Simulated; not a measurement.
# H started in the widest void in cubic perovskite SrZrO3, 41 atoms, charge +1

All numbers come from an electronic-structure code (PAW, plane waves, no spin–orbit coupling) at the single k point (¼, ¼, ¼) without its symmetry partners. The atoms were relaxed with PBEsol in a fixed cell; other functionals are single points on those atoms unless said otherwise. The valence top and gap of the host come from its small cell on a dense mesh, with the band extrema sought between the mesh points, lined up by the mean potential, PBEsol gap 3.31 eV, HSE06 gap 4.90 eV. The charge correction uses an assumed dielectric constant of 30.

Relaxed structure:

```yaml
crystal:
  lattice:
    - [8.26000, 0.00000, 0.00000]
    - [0.00000, 8.26000, 0.00000]
    - [0.00000, 0.00000, 8.26000]
  atoms:
    - { symbol: Sr, position: [0.01330, 0.00213, 0.01735] }
    - { symbol: Sr, position: [0.01350, 0.00248, 0.51305] }
    - { symbol: Sr, position: [0.98590, 0.49860, 0.99171] }
    - { symbol: Sr, position: [0.98497, 0.49934, 0.48042] }
    - { symbol: Sr, position: [0.51301, 0.00361, 0.00756] }
    - { symbol: Sr, position: [0.51600, 0.02518, 0.51358] }
    - { symbol: Sr, position: [0.48472, 0.49286, 0.99304] }
    - { symbol: Sr, position: [0.48343, 0.47086, 0.47402] }
    - { symbol: Zr, position: [0.24610, 0.24700, 0.24687] }
    - { symbol: Zr, position: [0.24860, 0.24993, 0.75075] }
    - { symbol: Zr, position: [0.24933, 0.74851, 0.25459] }
    - { symbol: Zr, position: [0.24103, 0.75093, 0.75170] }
    - { symbol: Zr, position: [0.75030, 0.24857, 0.24603] }
    - { symbol: Zr, position: [0.75254, 0.25255, 0.75037] }
    - { symbol: Zr, position: [0.74691, 0.74968, 0.25253] }
    - { symbol: Zr, position: [0.75962, 0.75299, 0.75008] }
    - { symbol: O, position: [0.28613, 0.21584, 0.99962] }
    - { symbol: O, position: [0.21574, 0.28108, 0.49882] }
    - { symbol: O, position: [0.30125, 0.77836, 0.99943] }
    - { symbol: O, position: [0.19758, 0.71931, 0.50276] }
    - { symbol: O, position: [0.71257, 0.28290, 0.99792] }
    - { symbol: O, position: [0.78205, 0.21898, 0.49822] }
    - { symbol: O, position: [0.69523, 0.72116, 0.99592] }
    - { symbol: O, position: [0.79917, 0.78079, 0.50076] }
    - { symbol: O, position: [0.99826, 0.28101, 0.21041] }
    - { symbol: O, position: [0.00043, 0.21306, 0.78555] }
    - { symbol: O, position: [0.99743, 0.71743, 0.20761] }
    - { symbol: O, position: [0.00060, 0.78822, 0.79767] }
    - { symbol: O, position: [0.49853, 0.22125, 0.28377] }
    - { symbol: O, position: [0.50002, 0.28204, 0.71263] }
    - { symbol: O, position: [0.49766, 0.77378, 0.32246] }
    - { symbol: O, position: [0.50079, 0.72245, 0.66773] }
    - { symbol: O, position: [0.20703, 0.99821, 0.27149] }
    - { symbol: O, position: [0.27729, 0.99902, 0.71133] }
    - { symbol: O, position: [0.28657, 0.49863, 0.22687] }
    - { symbol: O, position: [0.22917, 0.50211, 0.79373] }
    - { symbol: O, position: [0.76732, 0.99831, 0.20711] }
    - { symbol: O, position: [0.70709, 0.99981, 0.77014] }
    - { symbol: O, position: [0.72499, 0.49895, 0.28485] }
    - { symbol: O, position: [0.79604, 0.50260, 0.72907] }
    - { symbol: H, position: [0.49916, 0.74239, 0.54793] }
```

Chemical potentials μ are those of reference phases of the elements at zero temperature by the same functional (the usual solids, diamond for C, grey Sn, and the molecules H2, N2, O2, F2, Cl2, Br2 and S8).

```tsv
functional	E(defect) − E(host) − Σ nμ + q·E_VBM (eV)	monopole (eV)	alignment (eV)	formation energy at E_F = VBM (eV)	moment (μB)	wall time, shared host
PBEsol	-3.37	0.08	-0.17	-3.46	0 (no spin)	9.5 s on NVIDIA GB200 (relaxation)
```

Q: Estimate the formation energy and moment that HSE06 gives on these atoms.

A: -3.98 eV at E_F = VBM (-3.89 eV before the monopole term 0.08 eV and the alignment -0.17 eV), moment 0 (no spin).

Q: How does the monopole term follow by hand for this cubic cell?

A: q²·α·e²/(4πε₀)/(2εL) with the Madelung constant α = 2.837 and e²/4πε₀ = 14.40 eV·Å: 1 × 2.837 × 14.40 / (2 × 30 × 8.260) = 0.08 eV.

All elements are taken at their own reference at once; growth conditions shift these energies, within the limits that competing phases set.

The ideal cubic host may itself distort, and that gain is in these energies.

One k point and a cell of this size can leave errors of several tenths of an eV in such numbers.
